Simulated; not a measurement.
Computed with an electronic-structure code, DFT PBE, scalar-relativistic, plane waves, PAW. The final run on the 6-atom cell used 420 eV, a Γ-centred 6×6×6 mesh, 0.02 eV smearing and no spin polarisation.

Formation energies are uncorrected and count from the elements' standard states at the same level.

Question: Give a relaxed trial structure of a tetragonal semiconductor that holds S and 1 more element, with a gap near 2.4 eV, a formation energy near −0.59 eV/atom and about 21 Å³ per atom, in a cell of 6 atoms.

Answer: BeS₂, space group P-42_1m (No. 113). Be is surrounded by 4 S at 2.10 Å; S has 2 Be at 2.10 Å and 1 S at 2.11 Å.

```cif
data_structure
_symmetry_space_group_name_H-M 'P-42_1m'
_symmetry_Int_Tables_number 113
_cell_length_a 4.6759
_cell_length_b 4.6759
_cell_length_c 5.8907
_cell_angle_alpha 90.000
_cell_angle_beta 90.000
_cell_angle_gamma 90.000
_cell_volume 128.79
loop_
_atom_site_label
_atom_site_type_symbol
_atom_site_symmetry_multiplicity
_atom_site_Wyckoff_symbol
_atom_site_fract_x
_atom_site_fract_y
_atom_site_fract_z
_atom_site_occupancy
Be1 Be 2 a 0.00000 0.00000 0.00000 1
S1 S 4 e 0.84012 0.34012 0.19588 1
```

The volume per atom is 21.5 Å³ and the density is 1.9 g/cm³. The formation energy is −0.586 eV/atom. The gap on the 6×6×6 mesh of the 6-atom cell is 2.41 eV.

It was reached by relaxing an invented guess, and it needn't be the stable form of this composition. The answer needn't be unique; the calculation gave this one.

Weakly bound directions are ill-defined at this level, which has no dispersion term. Kohn–Sham gaps at this level usually fall short of measured ones. The reference form of S is held partly by dispersion forces, which this level lacks. A later test with randomly moved atoms came back to the same energy, though modes that don't fit the test's cell weren't probed.

Time and hardware: of two of the runs behind this (PBE cell relaxation; inputs of 6 atoms), the shorter took 13 s of wall time and the longer 80 s, on one thread of Intel Xeon at 2.7 GHz. Launch command: `dft run input.yaml --threads 1 --pin off --max-ram 2560MiB --backend cpu --events-out ev --progress --plain --runs-dir out`. The hosts were shared, and the program was a development build.
